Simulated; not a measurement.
Problem. Write an input for a single-point calculation of HoP with PBE+U (U_eff = 6 eV on Ho 4f) (scalar-relativistic), a cutoff of 420 eV (density cutoff 4 times that), a Γ-centred 4×4×4 mesh and Gaussian smearing of 0.05 eV, with collinear spin, starting moments 4.00, 0.00 μB on the atoms in order. Forces, stress and eigenvalues are wanted, and also Löwdin populations, the open shells' occupation matrices. The structure:
```
CELL_PARAMETERS angstrom
3.4060097858 0.0000000000 0.0000000000
0.0000000000 3.4060097858 0.0000000000
0.0000000000 0.0000000000 3.4060097858
ATOMIC_POSITIONS crystal
Ho 0.0000000000 0.0000000000 0.0000000000
P 0.5000000000 0.5000000000 0.5000000000
```

Solution. 
```yaml
crystal:
  lattice:
    - [3.4060097858, 0.0, 0.0]
    - [0.0, 3.4060097858, 0.0]
    - [0.0, 0.0, 3.4060097858]
  atoms:
    - { symbol: Ho, position: [0.0, 0.0, 0.0], spin: 4.0 }
    - { symbol: P, position: [0.5, 0.5, 0.5] }
basis:
  ecutwfc: 420
  ecutrho_ratio: 4
kpoints:
  mp_grid: { grid: [4, 4, 4] }
hamiltonian:
  xc: pbe
  hubbard: { sites: [{ species: Ho, l: f, u_eff: 6.0 }] }
scf:
  occupations: { method: gaussian, width: 0.05 }
output:
  forces: true
  stress: true
  eigenvalues: true
  populations: true
  hubbard: { sites: [{ species: Ho, l: f }] }
magnetization:
  spin_polarized: true
```

Launched as:
```sh
dft run input.yaml --threads 2 --pin off --max-ram 2662MiB --backend cpu --events-out ev --progress --plain --runs-dir out
```

Run as written, it has 26 valence electrons, 751 plane waves at Γ, 24 symmetry operations and 11 irreducible k-points; it took 28 SCF iterations in all. Cost: 8.7 s on 2 threads of Arm Neoverse V2, with other jobs on the host, peak memory 0.35 GiB.

This is a trial structure; measured cells of the compound in the Crystallography Open Database are in space group Fm-3m (rock salt).
